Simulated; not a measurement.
The calculation used DFT PBE, scalar-relativistic, plane waves, PAW. Several structures of Al₄Cl were relaxed, and the powder pattern of one of them was computed from 10° to 70° in 2θ (λ = 1.5406 Å; lines under 1 % are left out).

Cu Kα1 powder pattern (kinematic, no thermal factors).
2θ (°) (relative intensity): 26.65 (55), 32.79 (100), 38.04 (15), 42.74 (51), 47.05 (39), 54.89 (38), 58.53 (24), 65.43 (21), 68.73 (1)

Task: Which structure gives it?
A.

```
Al Cl
1.0
    -1.96795    1.96795    6.58569
     1.96795   -1.96795    6.58569
     1.96795    1.96795   -6.58569
Al Cl
4 1
Direct
  0.25000 0.75000 0.50000
  0.75000 0.25000 0.50000
  0.40062 0.40062 0.00000
  0.59938 0.59938 0.00000
  0.00000 0.00000 0.00000
```

B.

```
Al Cl
1.0
    -3.11730    3.11730    3.11730
     3.11730   -3.11730    3.11730
     3.11730    3.11730   -3.11730
Al Cl
4 1
Cartesian
  1.5587 1.5587 1.5587
  1.5587 1.5587 -1.5587
  1.5587 -1.5587 1.5587
  -1.5587 1.5587 1.5587
  0.0000 0.0000 0.0000
```

C.

```
Al Cl
1.0
     4.72734    0.00000    0.00000
     0.00000    4.72734    0.00000
     0.00000    0.00000    4.72734
Al Cl
4 1
Direct
  0.29695 0.29695 0.29695
  0.70305 0.70305 0.29695
  0.70305 0.29695 0.70305
  0.29695 0.70305 0.70305
  0.00000 0.00000 0.00000
```

Result: C. Its strongest line, at 2θ = 32.79°, has d = λ/(2 sin θ) = 2.729 Å and is the (1 1 1) reflection of the conventional P-43m cell with a = 4.727 Å. The others have their strongest lines at 35.0° (A); 40.9° (B).

The cells needn't be stable.
